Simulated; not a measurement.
**LaSi (Pnma): a vacancy on La**

What happens around a vacancy on La in LaSi (Pnma)? The defect sits in a supercell of 32 host atoms, whose cell is held.

Method: DFT PBEsol, scalar-relativistic, plane waves, PAW.

2 further runs of the same task are left out: 2 set aside as unsound or not needed.

## Step 1: Starting point

The cell holds 31 atoms (La15Si16): a = 9.932 Å, b = 9.932 Å, c = 10.276 Å, α = 110.55°, β = 110.55°, γ = 105.88°.

The coordinates of this cell stand in the input of its own run.

The host was relaxed before at PBEsol: a = 8.353 Å, b = 3.963 Å, c = 5.986 Å, α = 90.00°, β = 90.00°, γ = 90.00° (conventional cell), 24.766 Å³/atom.

Places, in fractions of the supercell: a vacancy on La at (0.779, 0.154, 0.820). Its neighbours start displaced at random, with a spread of 0.05 Å in each coordinate.

## Step 2: The perfect crystal in the supercell of 32 atoms

input.yaml

```yaml
crystal:
  lattice:
    - [0.0, 7.9255623913, 5.9856542392]
    - [0.0, -7.9255623913, 5.9856542392]
    - [8.3527578805, 0.0, -5.9856542392]
  atoms:
    - { symbol: La, position: [0.7791984105, 0.1541984105, 0.820499608] }
    - { symbol: La, position: [0.5291984105, 0.4041984105, 0.820499608] }
    - { symbol: La, position: [0.0291984105, 0.9041984105, 0.820499608] }
    - { symbol: La, position: [0.2791984105, 0.6541984105, 0.820499608] }
    - { symbol: La, position: [0.6663011975, 0.0413011975, 0.320499608] }
    - { symbol: La, position: [0.4163011975, 0.2913011975, 0.320499608] }
    - { symbol: La, position: [0.9163011975, 0.7913011975, 0.320499608] }
    - { symbol: La, position: [0.1663011975, 0.5413011975, 0.320499608] }
    - { symbol: La, position: [0.9708015895, 0.0958015895, 0.179500392] }
    - { symbol: La, position: [0.7208015895, 0.3458015895, 0.179500392] }
    - { symbol: La, position: [0.2208015895, 0.8458015895, 0.179500392] }
    - { symbol: La, position: [0.4708015895, 0.5958015895, 0.179500392] }
    - { symbol: La, position: [0.0836988025, 0.2086988025, 0.679500392] }
    - { symbol: La, position: [0.8336988025, 0.4586988025, 0.679500392] }
    - { symbol: La, position: [0.3336988025, 0.9586988025, 0.679500392] }
    - { symbol: La, position: [0.5836988025, 0.7086988025, 0.679500392] }
    - { symbol: Si, position: [0.1042702486, 0.4792702486, 0.9666990862] }
    - { symbol: Si, position: [0.8542702486, 0.7292702486, 0.9666990862] }
    - { symbol: Si, position: [0.3542702486, 0.2292702486, 0.9666990862] }
    - { symbol: Si, position: [0.6042702486, 0.9792702486, 0.9666990862] }
    - { symbol: Si, position: [0.9874288376, 0.3624288376, 0.4666990862] }
    - { symbol: Si, position: [0.7374288376, 0.6124288376, 0.4666990862] }
    - { symbol: Si, position: [0.2374288376, 0.1124288376, 0.4666990862] }
    - { symbol: Si, position: [0.4874288376, 0.8624288376, 0.4666990862] }
    - { symbol: Si, position: [0.6457297514, 0.7707297514, 0.0333009138] }
    - { symbol: Si, position: [0.3957297514, 0.0207297514, 0.0333009138] }
    - { symbol: Si, position: [0.8957297514, 0.5207297514, 0.0333009138] }
    - { symbol: Si, position: [0.1457297514, 0.2707297514, 0.0333009138] }
    - { symbol: Si, position: [0.7625711624, 0.8875711624, 0.5333009138] }
    - { symbol: Si, position: [0.5125711624, 0.1375711624, 0.5333009138] }
    - { symbol: Si, position: [0.0125711624, 0.6375711624, 0.5333009138] }
    - { symbol: Si, position: [0.2625711624, 0.3875711624, 0.5333009138] }
basis:
  ecutwfc: 420
  xc_grid: 2
kpoints:
  mp_grid: { grid: [3, 3, 3], shift: [0.0, 0.0, 0.0] }
hamiltonian:
  xc: pbesol
scf:
  occupations: { method: gaussian, width: 0.05 }
output:
  forces: true
  stress: true
  eigenvalues: true
  write_density: true
  write_potential: true
  elf: true
  volumetric_format: npy
```

Launch:

```bash
$ dft run input.yaml --threads 8 --pin off --max-ram 14336MiB --backend cpu --events-out ev --progress --plain --runs-dir out
```

Output, shortened:

```text
Warning: RAYON_NUM_THREADS=8 ignored (pool sized by the plan → 8); use --threads N
[...]
Pseudopotentials: kind: paw
Pseudopotential: La, paw, valence charge 11, recommended cutoff 420 eV (normal), La.paw
Pseudopotential: Si, paw, valence charge 4, recommended cutoff 420 eV (normal), Si.paw
Functional definition: PBEsol
[...]
Crystal: 32 atoms, lattice volume = 792.504 Å³
Basis set: ecut = 420 eV, 15493 PW (Γ), exchange–correlation on 144×144×144 points (8 copies of the dense FFT grid, shifted against one another)
Bands: 152, of which v1, the nominal top of the filled ones, is band 120 counted from 1 (119 counted from 0)
Symmetry: 32 space group operations
Space group: Pnma (ITA 62), of the structure as read, at distance tolerance 9.3e-5 Å
k-points: 8 of 27
[...]
SCF iter   1: F=—  HF=-108549.059558 eV  |F-HF|=—  |Δ(HF+E_count)|=         —  Δρ=3.69e-3  dr2=2.31e-1  ethr=1.77e-3  ⟨swp⟩=7.5  Hψ=6265  notcnv=0
[...]
SCF iter   7: F=-108549.003442 eV  HF=-108549.003442 eV  |F-HF|=1.35e-9  |Δ(HF+E_count)|=   2.84e-9  Δρ=7.15e-7  dr2=4.86e-9  ethr=4.17e-11  ⟨swp⟩=17.6  Hψ=9357  notcnv=0
[...]
SCF converged after 7 iterations
Free energy (F): -108549.003442 eV
[...]
E sigma→0 (E₀):  -108548.981616 eV
Entropy (-TS):   -0.043652 eV (-1.364 meV/atom)
Fermi energy:    10.971226 eV
[...]
--- Forces (eV/Å), atoms counted from 1 ---
  atom   1  La    -0.01169627     0.00000000    -0.01398713
  atom   2  La    -0.01169627     0.00000000    -0.01398713
  atom   3  La    -0.01169627    -0.00000000    -0.01398713
  atom   4  La    -0.01169627     0.00000000    -0.01398713
  atom   5  La    -0.01169627    -0.00000000     0.01398713
  atom   6  La    -0.01169627    -0.00000000     0.01398713
  atom   7  La    -0.01169627    -0.00000000     0.01398713
  atom   8  La    -0.01169627     0.00000000     0.01398713
[...]
--- Stress (GPa, compression-positive) ---
       -0.067550      -0.000000       0.000000
        0.000000      -0.074469       0.000000
       -0.000000       0.000000      -0.166513
  P = ⅓ Tr σ = -0.1028 GPa (-1.028 kbar)
--- Band table (eV; the first three rows and the last of 8) ---
[...]
```

Run time: 15 s. Hardware: 8 threads of Arm Neoverse V1, shared host; peak memory 5.6 GiB.

Result: volume 24.766 Å³/atom, pressure -0.10 GPa, metallic.

## Step 3: Charge 0, atoms relaxed

input.yaml, as its differences from that of step 2:

```diff
@@ -6,3 +6,2 @@
   atoms:
-    - { symbol: La, position: [0.7791984105, 0.1541984105, 0.820499608] }
     - { symbol: La, position: [0.5291984105, 0.4041984105, 0.820499608] }
@@ -22,6 +21,6 @@
     - { symbol: La, position: [0.5836988025, 0.7086988025, 0.679500392] }
-    - { symbol: Si, position: [0.1042702486, 0.4792702486, 0.9666990862] }
+    - { symbol: Si, position: [0.1127515741, 0.4717816034, 0.9699571406] }
     - { symbol: Si, position: [0.8542702486, 0.7292702486, 0.9666990862] }
     - { symbol: Si, position: [0.3542702486, 0.2292702486, 0.9666990862] }
-    - { symbol: Si, position: [0.6042702486, 0.9792702486, 0.9666990862] }
+    - { symbol: Si, position: [0.5954110693, 0.9719486283, 0.9522242479] }
     - { symbol: Si, position: [0.9874288376, 0.3624288376, 0.4666990862] }
@@ -29,9 +28,9 @@
     - { symbol: Si, position: [0.2374288376, 0.1124288376, 0.4666990862] }
-    - { symbol: Si, position: [0.4874288376, 0.8624288376, 0.4666990862] }
+    - { symbol: Si, position: [0.4922884022, 0.8700068377, 0.4681988112] }
     - { symbol: Si, position: [0.6457297514, 0.7707297514, 0.0333009138] }
     - { symbol: Si, position: [0.3957297514, 0.0207297514, 0.0333009138] }
-    - { symbol: Si, position: [0.8957297514, 0.5207297514, 0.0333009138] }
-    - { symbol: Si, position: [0.1457297514, 0.2707297514, 0.0333009138] }
-    - { symbol: Si, position: [0.7625711624, 0.8875711624, 0.5333009138] }
-    - { symbol: Si, position: [0.5125711624, 0.1375711624, 0.5333009138] }
+    - { symbol: Si, position: [0.8984274088, 0.5297164329, 0.0487832379] }
+    - { symbol: Si, position: [0.1430150011, 0.2663319209, 0.0361444763] }
+    - { symbol: Si, position: [0.7664728088, 0.8850657934, 0.5353957685] }
+    - { symbol: Si, position: [0.5158138918, 0.1401525848, 0.5328844778] }
     - { symbol: Si, position: [0.0125711624, 0.6375711624, 0.5333009138] }
@@ -49,3 +48,3 @@
   forces: true
-  stress: true
+  stress: false
   eigenvalues: true
@@ -55 +54,5 @@
   volumetric_format: npy
+relax:
+  adjacent_minimum: "off"
+  f_tol: 0.03
+  max_steps: 40
```

Launch:

```bash
$ dft run input.yaml --threads 8 --pin off --max-ram 14336MiB --backend cpu --events-out ev --progress --plain --runs-dir out
```

Output, shortened:

```text
Warning: RAYON_NUM_THREADS=8 ignored (pool sized by the plan → 8); use --threads N
[...]
[... 4 set-up lines as earlier in the session ...]
[...]
Crystal: 31 atoms, lattice volume = 792.504 Å³
Basis set: ecut = 420 eV, 15493 PW (Γ), exchange–correlation on 144×144×144 points (8 copies of the dense FFT grid, shifted against one another)
Bands: 146, of which v1, the nominal top of the filled ones, is band 115 counted from 1 (114 counted from 0)
Symmetry: 1 space group operations
Space group: P1 (ITA 1), of the structure as read, at distance tolerance 9.3e-5 Å
k-points: 14 of 27 (time reversal used)
[...]
relax step   4: F+E_penalty+E_count = -102384.59736118 eV  Δ(F+E_penalty+E_count) = -9.756e-3 eV  max|allowed force component| = 2.657e-2 eV/Å  Δτ_max = 0.0278 Å  (6 SCF iters, dr2 threshold 1.09e-6 eV, accepted)
[...]
relax step   5: F+E_penalty+E_count = -102384.59736122 eV  Δ(F+E_penalty+E_count) = -4.169e-8 eV  max|allowed force component| = 2.655e-2 eV/Å  Δτ_max = 0.0000 Å  (2 SCF iters, accepted)
SCF converged after 2 iterations
Free energy (F): -102384.597361 eV
[...]
E sigma→0 (E₀):  -102384.577862 eV
Entropy (-TS):   -0.038998 eV (-1.258 meV/atom)
Fermi energy:    10.315665 eV
[...]
--- Forces (eV/Å), atoms counted from 1 ---
  atom   1  La    -0.00197938    -0.00819671     0.01159694
  atom   2  La     0.00322425     0.00532497     0.00982127
  atom   3  La    -0.01424541     0.00500033     0.00058095
  atom   4  La     0.01555628    -0.00541575    -0.01195432
  atom   5  La     0.00311705    -0.00187405    -0.00486198
  atom   6  La     0.00228603     0.00459100    -0.00196245
  atom   7  La     0.00575934    -0.00078517    -0.00763862
  atom   8  La    -0.00718297     0.00446751     0.00188033
[...]
```

[end of part 1 of 2]
